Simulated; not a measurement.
# LiF: from a guess to a relaxed structure, part 2 of 2

The task: take a trial cell of LiF to zero force and stress.

DFT PBE, scalar-relativistic, plane waves, PAW.

### 4 Full relaxation

The end of the coarse run is the new start.

Contents of input.yaml:

```yaml
crystal:
  lattice:
    - [2.695806691, 0.0, 0.0]
    - [0.0, 2.695806691, 0.0]
    - [0.0, 0.0, 23.8]
  atoms:
    - { symbol: Li, position: [0.5, 0.5, 0.2941176471] }
    - { symbol: F, position: [0.0, 0.0, 0.2941176471] }
  periodic: [true, true, false]
basis:
  ecutwfc: 420
kpoints:
  mp_grid: { grid: [8, 8, 1] }
hamiltonian:
  xc: pbe
scf:
  occupations: { method: gaussian, width: 0.02 }
output:
  forces: true
  stress: true
  eigenvalues: true
relax:
  adjacent_minimum: "off"
  f_tol: 0.01
  max_steps: 80
  cell: { stress_2d_tol: 0.02 }
```

The run is started by

```bash
> dft run input.yaml --threads 1 --pin off --max-ram 2048MiB --backend cpu --events-out ev --progress --plain --runs-dir out
```

The log of the run:

```text
Warning: RAYON_NUM_THREADS=1 ignored (pool sized by the plan → 1); use --threads N
Engine: dft, aarch64-unknown-linux-gnu
Pseudopotentials: kind: paw
Pseudopotential: Li, paw, valence charge 3, recommended cutoff 420 eV (normal), Li.paw
Pseudopotential: F, paw, valence charge 7, recommended cutoff 420 eV (normal), F.paw
Functional definition: PBE
  parameter kappa = 0.804
  parameter beta = 0.06672455060314922
  exchange = pbe_x(kappa = kappa, mu = beta*pi^2/3)
  correlation = pbe_c(beta = beta)
Crystal: 2 atoms, lattice volume = 172.963 Å³
Basis set: ecut = 420 eV, 3427 PW (Γ), exchange–correlation on 40×40×320 points (8 copies of the dense FFT grid, shifted against one another)
Bands: 9, of which v1, the nominal top of the filled ones, is band 5 counted from 1 (4 counted from 0)
Symmetry: 16 space group operations
Space group: P4/mmm (ITA 123), of the structure as read, at distance tolerance 5.6e-5 Å
k-points: 15 of 64
Non-local potential: Li, projectors of the file, l = 0: 3, l = 1: 2, l = 2: 1
Non-local potential: F, projectors of the file, l = 0: 2, l = 1: 2, l = 2: 1
PAW form: soft (Blöchl's): semilocal exchange-correlation on the pseudo side does not see the compensation charge
PAW one-centre angular grid: Li, 110 points (default); XC on 64 Gauss nodes
PAW one-centre angular grid: F, 110 points (default); XC on 64 Gauss nodes
Initial density: superposition of atomic densities (neutral atoms: chi_scale 0, normalization atom), corrected by the library's trained network
Initial wavefunctions: pseudopotential atomic-orbital guess
Functional: x = pbe(κ = 0.804, μ = 0.2195149727645171), c = pbe(β = 0.06672455060314922)
SCF iter   1: F=—  HF=-1015.936497 eV  |F-HF|=—  |Δ(HF+E_count)|=         —  Δρ=3.48e-4  dr2=1.62e-4  ethr=1.77e-3  ⟨swp⟩=6.3  Hψ=1061  notcnv=0
preconditioner: auto → none  [insulator: Δε(μ)=6.207 eV  Ē_g=15.923 eV  σ=0.020 eV  W_gap=1.00  n_scr=12 (ndim 8)  ℏωp=8.0 eV  f_vac=0.846  D(μ)=0.00/eV (n_scr^D=0)  ε∞_Penn≈1.3]
SCF iter   2: F=—  HF=-1015.936661 eV  |F-HF|=—  |Δ(HF+E_count)|=   1.64e-4  Δρ=2.34e-4  dr2=5.99e-5  ethr=1.62e-6  ⟨swp⟩=3.6  Hψ=441  notcnv=0
SCF iter   3: F=—  HF=-1015.936708 eV  |F-HF|=—  |Δ(HF+E_count)|=   4.65e-5  Δρ=1.07e-4  dr2=1.30e-5  ethr=5.99e-7  ⟨swp⟩=2.0  Hψ=255  notcnv=0
SCF iter   4: F=—  HF=-1015.936739 eV  |F-HF|=—  |Δ(HF+E_count)|=   3.13e-5  Δρ=2.37e-5  dr2=3.86e-7  ethr=1.30e-7  ⟨swp⟩=2.2  Hψ=245  notcnv=0
iter 5 did not close the SCF: its close was put off for the readings that it lacked (scf_convergence_deferred on its scf_iter line)
SCF iter   5: F=-1015.936739 eV  HF=-1015.936739 eV  |F-HF|=5.95e-9  |Δ(HF+E_count)|=   3.63e-9  Δρ=8.50e-6  dr2=8.29e-8  ethr=3.86e-9  ⟨swp⟩=2.3  Hψ=220  notcnv=0
iter 6 did not close the SCF: its close was put off until two iterations running show no level that it waits for move by more than its bar (scf_convergence_deferred on its scf_iter line)
SCF iter   6: F=-1015.936739 eV  HF=-1015.936739 eV  |F-HF|=4.91e-9  |Δ(HF+E_count)|=   5.21e-8  Δρ=2.82e-6  dr2=9.23e-9  ethr=8.29e-10  ⟨swp⟩=4.8  Hψ=802  notcnv=0
iter 7 did not close the SCF: its close was put off until two iterations running show no level that it waits for move by more than its bar (scf_convergence_deferred on its scf_iter line)
SCF iter   7: F=-1015.936739 eV  HF=-1015.936739 eV  |F-HF|=5.19e-10  |Δ(HF+E_count)|=  2.19e-10  Δρ=7.64e-7  dr2=6.43e-10  ethr=9.23e-11  ⟨swp⟩=3.0  Hψ=591  notcnv=0
SCF iter   8: F=-1015.936739 eV  HF=-1015.936739 eV  |F-HF|=1.00e-11  |Δ(HF+E_count)|=  1.58e-10  Δρ=8.05e-8  dr2=7.18e-12  ethr=6.43e-12  ⟨swp⟩=1.0  Hψ=375  notcnv=0
SCF 1 converged in 8 iterations: F = -1015.936739 eV  dr2 = 7.18e-12
relax step   1: F+E_penalty+E_count = -1015.93673896 eV  Δ(F+E_penalty+E_count) = +0.000e0 eV  max|allowed force component| = 2.219e-31 eV/Å  Δτ_max = 0.0000 Å  P = +0.006 N/m  Ω = 172.963 Å³  fix = [c, alpha, beta]  reactions: c +0.000 N/m  (8 SCF iters, dr2 threshold 1.00e-7 eV, accepted)
Initial density: handed on by an earlier stage of this run
Initial wavefunctions: pseudopotential atomic-orbital guess (no wavefunctions were taken with the density)
iter 1 solved again at ethr=1.06e-7 eV; its pass at ethr=3.10e-3 eV (dr2=1.06e-5 eV) is discarded
SCF iter   1: F=—  HF=-1015.936755 eV  |F-HF|=—  |Δ(HF+E_count)|=         —  Δρ=1.85e-6  dr2=1.39e-9  ethr=1.06e-7  ⟨swp⟩=3.9  Hψ=1483  notcnv=0
eigensolver tolerance schedule: the retry pair's looser diagonalisation over-reported the residual by 7600.19 of it (diagonalisation noise at 0.35 of the residual, at the tolerance the schedule requests for it); recorded, not acted on — ethr = c·dr2/N_el stays at c = 1.0e-1
preconditioner: auto → none  [insulator: Δε(μ)=6.226 eV  Ē_g=15.938 eV  σ=0.020 eV  W_gap=1.00  n_scr=12 (ndim 8)  ℏωp=8.0 eV  f_vac=0.846  D(μ)=0.00/eV (n_scr^D=0)  ε∞_Penn≈1.3]
SCF iter   2: F=—  HF=-1015.936739 eV  |F-HF|=—  |Δ(HF+E_count)|=   1.65e-5  Δρ=8.68e-7  dr2=3.05e-10  ethr=1.39e-11  ⟨swp⟩=4.0  Hψ=315  notcnv=0
SCF iter   3: F=—  HF=-1015.936739 eV  |F-HF|=—  |Δ(HF+E_count)|=   1.27e-9  Δρ=5.89e-7  dr2=1.43e-10  ethr=3.05e-12  ⟨swp⟩=2.1  Hψ=171  notcnv=0
SCF iter   4: F=—  HF=-1015.936739 eV  |F-HF|=—  |Δ(HF+E_count)|=  8.81e-10  Δρ=2.79e-7  dr2=3.19e-11  ethr=1.43e-12  ⟨swp⟩=2.3  Hψ=193  notcnv=0
SCF iter   5: F=—  HF=-1015.936739 eV  |F-HF|=—  |Δ(HF+E_count)|=  2.03e-11  Δρ=2.63e-7  dr2=2.92e-11  ethr=1.00e-12  ⟨swp⟩=1.0  Hψ=135  notcnv=0
SCF iter   6: F=—  HF=-1015.936739 eV  |F-HF|=—  |Δ(HF+E_count)|=  8.36e-11  Δρ=2.12e-7  dr2=1.90e-11  ethr=1.00e-12  ⟨swp⟩=1.0  Hψ=135  notcnv=0
SCF iter   7: F=—  HF=-1015.936739 eV  |F-HF|=—  |Δ(HF+E_count)|=  1.15e-10  Δρ=9.76e-8  dr2=4.05e-12  ethr=1.00e-12  ⟨swp⟩=1.7  Hψ=152  notcnv=0
SCF iter   8: F=-1015.936739 eV  HF=-1015.936739 eV  |F-HF|=5.68e-12  |Δ(HF+E_count)|=  2.47e-11  Δρ=4.12e-8  dr2=7.07e-13  ethr=1.00e-12  ⟨swp⟩=5.9  Hψ=579  notcnv=0
SCF 2 converged in 8 iterations: F = -1015.936739 eV  dr2 = 7.07e-13
relax step   2: F+E_penalty+E_count = -1015.93673896 eV  Δ(F+E_penalty+E_count) = -9.322e-12 eV  max|allowed force component| = 1.652e-30 eV/Å  Δτ_max = 0.0000 Å  P = +0.006 N/m  Ω = 172.963 Å³  fix = [c, alpha, beta]  reactions: c +0.000 N/m  stress off target by 5.79e-3 N/m on what of the cell is left free  SCF on the basis re-selected at this cell (its energy is not comparable with the rows above)  (8 SCF iters)
basis re-selected at this cell: Δ(F+E_penalty+E_count) = -9.322e-12 eV, ΔP = +0.000 N/m vs the last step (what re-selecting the basis moved, of the pressure what is left beyond the Pulay correction that the steps carried, after the strain that the cell walked since its last selection, with what the two solves' SCF thresholds leave and, on support functions, any second-order correction that the steps lacked; it is no measure of the basis error at this ecutwfc). This SCF's stress stands 5.79e-3 N/m from its target on what of the cell is left free (relax.cell.stress_2d_tol is 2.00e-2 N/m) and its largest allowed force component is 1.65e-30 eV/Å (relax.f_tol is 1.00e-2 eV/Å): within both
SCF converged after 8 iterations
Free energy (F): -1015.936739 eV
Harris-Foulkes:  -1015.936739 eV  (|F-HF|=5.68e-12)
Internal energy: -1015.936739 eV  (E = F + TS)
E sigma→0 (E₀):  -1015.936739 eV
Fermi energy:    -4.127251 eV
--- Per-component energies (eV) ---
  E_band       = -199.988026
  E_kinetic    = 229.943865
  E_local      = -7508.735107  (includes V_loc(G=0)·N_el)
  E_nonlocal   = 40.365499
  E_hartree    = 3617.365635
  E_xc         = -91.500561
  E_vxc        = -117.317511  (∫ρ·V_xc dr)
  E_paw        = -221.741460  (= ΣΔE_a)
  E_vpaw       = -78.978071  (= ΣTr[D̂ρ^β])
  E_aug_tail   = 0.002027  (compensation charges beyond the density's cutoff)
  E_ewald      = 2918.363363
  E_smearing   = -0.000000  (= −TS)
  E_closure    = -0.000000  (closes the sum)
  Σ components = -1015.936739   (vs F -1015.936739, Δ=0.00e0)
--- Forces (eV/Å), atoms counted from 1 ---
  atom   1  Li     0.00000000    -0.00000000     0.00000000
  atom   2  F     -0.00000000     0.00000000     0.00000000
  max |Σ_I F_I| component: 2.61e-30 eV/Å
--- 2D stress c σ (N/m, compression-positive) ---
        0.005791       0.000000       0.000000
        0.000000       0.005791       0.000000
        0.000000       0.000000       0.000000
  P = ½ c Tr σ = 0.0058 N/m
--- Band table (eV; the first three rows and the last of 15) ---
  k-point 0: bands = ["-48.4525", "-26.8473", "-8.6399", "-7.6048", "-7.6048", "-1.0145 (-1.0146°)", "-0.3864 (-0.3902°)", "0.3910", "0.5666"]
  k-point 1: bands = ["-48.4469", "-26.8259", "-8.5406", "-7.8839", "-7.5533", "-0.6758 (-0.6760°)", "-0.1076 (-0.1104°)", "0.7158", "0.8724"]
  k-point 2: bands = ["-48.4335", "-26.7733", "-8.5025", "-8.2904", "-7.4266", "0.3020 (0.3019°)", "0.7044 (0.7032°)", "1.6846", "1.7894"]
  k-point 14: bands = ["-48.3854", "-26.3314", "-9.5839", "-9.5839", "-7.4898", "7.4699", "8.2119", "8.5366", "8.5366"]
  ° read free of the cell's end (the report's vacuum.weakly_bound_levels)
--- Relaxed structure (1 steps of the walk, 1 accepted, 1 SCFs on fresh bases) ---
  F+E_penalty+E_count = -1015.93673896 eV   max|allowed force component| = 1.652e-30 eV/Å   (the final SCF, on the basis selected at the relaxed cell)
  cell:  # Å, volume = 172.9635 Å³
    - [2.695806691, 0.0, 0.0]
    - [0.0, 2.695806691, 0.0]
    - [0.0, 0.0, 23.8]
  atoms:
    - { symbol: Li, position: [0.5, 0.5, 0.2941176471] }
    - { symbol: F, position: [0.0, 0.0, 0.2941176471] }
```

Wall time 4.3 s (1 thread of Arm Neoverse V2, shared host); peak memory 0.34 GiB.

Step by step:

```csv
step,energy from step 1 (eV/cell),largest force component (eV/Å),area (Å²)
1,0.0000,0.0000,7.267
2,0.0000,0.0000,7.267
```

Step 1 is the start. The plane-wave basis is chosen anew at step 2, where the geometry repeats and the energy can jump.

```csv
,before,after
a (Å),2.696,2.696
b (Å),2.696,2.696
γ (°),90.0,90.0
area (Å²/atom),3.63,3.63
thickness between outermost nuclei (Å),0.00,0.00
shortest distance (Å),1.906,1.906
layer group,p4/mmm (No. 61),p4/mmm (No. 61)
```

### 5 Changing settings: xc_grid 3

input.yaml: that of step 4 with these lines changed.

```diff
@@ -11,2 +11,3 @@
   ecutwfc: 420
+  xc_grid: 3
 kpoints:
@@ -19,8 +20,3 @@
   forces: true
+  eigenvalues: true
   stress: true
-  eigenvalues: true
-relax:
-  adjacent_minimum: "off"
-  f_tol: 0.01
-  max_steps: 80
-  cell: { stress_2d_tol: 0.02 }
```

The run is started by

```bash
> dft run input.yaml --threads 1 --pin off --max-ram 2048MiB --backend cpu --events-out ev --progress --plain --runs-dir out
```

The log of the run (excerpt; [...] marks lines left out):

```text
Warning: RAYON_NUM_THREADS=1 ignored (pool sized by the plan → 1); use --threads N
[...]
[... 4 set-up lines as earlier in the session ...]
[...]
Crystal: 2 atoms, lattice volume = 172.963 Å³
Basis set: ecut = 420 eV, 3427 PW (Γ), exchange–correlation on 60×60×480 points (27 copies of the dense FFT grid, shifted against one another)
Bands: 9, of which v1, the nominal top of the filled ones, is band 5 counted from 1 (4 counted from 0)
[... 2 set-up lines as earlier in the session ...]
k-points: 15 of 64
[...]
SCF iter   1: F=—  HF=-1015.936491 eV  |F-HF|=—  |Δ(HF+E_count)|=         —  Δρ=3.48e-4  dr2=1.63e-4  ethr=1.77e-3  ⟨swp⟩=6.3  Hψ=1055  notcnv=0
[...]
SCF iter   6: F=-1015.936751 eV  HF=-1015.936751 eV  |F-HF|=4.81e-9  |Δ(HF+E_count)|=   5.19e-8  Δρ=2.81e-6  dr2=9.13e-9  ethr=8.44e-10  ⟨swp⟩=4.8  Hψ=798  notcnv=0
[...]
SCF converged after 6 iterations
Free energy (F): -1015.936751 eV
[...]
E sigma→0 (E₀):  -1015.936751 eV
Fermi energy:    -4.127064 eV
[...]
--- Forces (eV/Å), atoms counted from 1 ---
  atom   1  Li     0.00000000     0.00000000     0.00000000
  atom   2  F     -0.00000000     0.00000000     0.00000000
[...]
--- 2D stress c σ (N/m, compression-positive) ---
        0.005803       0.000000       0.000000
        0.000000       0.005803       0.000000
        0.000000       0.000000       0.000000
  P = ½ c Tr σ = 0.0058 N/m
--- Band table (eV; the first three rows and the last of 15) ---
  k-point 0: bands = ["-48.4525", "-26.8472", "-8.6398", "-7.6047", "-7.6047", "-1.0142 (-1.0143°)", "-0.3853 (-0.3890°)", "0.3951", "0.5700"]
[...]
  ° read free of the cell's end (the report's vacuum.weakly_bound_levels)
```

Wall time 1.9 s (1 thread of Arm Neoverse V2, shared host); peak memory 0.38 GiB.

```csv
run,ending,energy change,gap (eV),force (eV/Å),cycles,time
step 4,converged,0,6.23,0.00,-,4.3 s
variant,converged,0.0 meV/atom,6.23,0.00,6,1.9 s
```

Changing the numerical grids hardly moves the energy: 0.0 meV/atom.

### 6 Summary of results

This closing draws on all 2 parts. Changes of volume or cell count from the first structure of part 1.

| quantity | value |
| --- | --- |
| symmetry at the end (tolerance 0.02 Å) | layer group p4/mmm (No. 61) |
| relaxed cell | a = 2.696 Å, b = 2.696 Å, γ = 90.0° |
| area | 3.63 Å²/atom |
| thickness between outermost nuclei | 0.00 Å |
| energy over the elements (uncorrected; H, N, O, F and Cl as molecules) | -2.83 eV/atom |
| gap on the mesh | 6.23 eV |

**Reading.** The layer group p4/mmm (No. 61) is kept, and the area per atom shrinks by 12.8 % from the first guess. A negative formation energy is needed for stability but isn't enough; other structures and compounds were not set against it here. No finished test with a distortion of lower symmetry is shown, so the end may be a saddle point.
